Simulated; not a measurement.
A relaxed cell of Ba₃N₂ is given with its symmetry left out. The cell was found from a structure generator's guess, not taken from experiment.

All numbers below come from DFT PBE, scalar-relativistic, plane waves, PAW. Cutoff 420 eV, Γ-centred mesh, Gaussian smearing, no spin polarisation.

```
CELL_PARAMETERS angstrom
5.29937 0.00000 0.00000
0.00000 5.29937 0.00000
0.00000 0.00000 5.29937
ATOMIC_POSITIONS crystal
Ba 0.00000 0.50000 0.50000
Ba 0.50000 0.00000 0.50000
Ba 0.50000 0.50000 0.00000
N 0.50000 0.50000 0.50000
N 0.00000 0.00000 0.00000
```

Formation energies are uncorrected and refer to the elements' standard structures at the same level (N₂ as a molecule).

Question: Find its symmetry and describe it.

Answer: Pm-3m (No. 221). Conventional cell: a = 5.299 Å. Around Ba lie 2 N at 2.65 Å, 4 N at 3.75 Å and 8 Ba at 3.75 Å; N on its first site is surrounded by 6 Ba at 2.65 Å; around N on its second site lie 12 Ba at 3.75 Å.

Question: What is its formation energy per atom?

Answer: +0.20 eV/atom. The separate elements lie lower, so it is unstable against them.

Question: Is it a metal?

Answer: There is no gap on the 8×8×8 mesh, but valence and conduction bands meet within 0.015 eV, so at this level it has a zero gap rather than a metal's Fermi surface.

The last run used an 8×8×8 mesh for its 5-atom cell and Gaussian smearing of 0.10 eV. The zero gap may come from the functional, which often closes small gaps, or the cell may be a true semimetal. Symmetry constrained the relaxation, so the result can be a saddle point.

Wall-clock times with 5 atoms in the input, where recorded: PBE single point, 1.4 s; PBE cell relaxation (2 runs), 15 to 17 s each. They ran on one thread of Intel Xeon 6975P-C (Granite Rapids). Launch command: `dft run input.yaml --threads 1 --pin off --max-ram 2048MiB --backend cpu --events-out ev --progress --plain --runs-dir out`. This isn't a like-for-like benchmark. The hosts were shared, so the times are rough. The program was a development build.
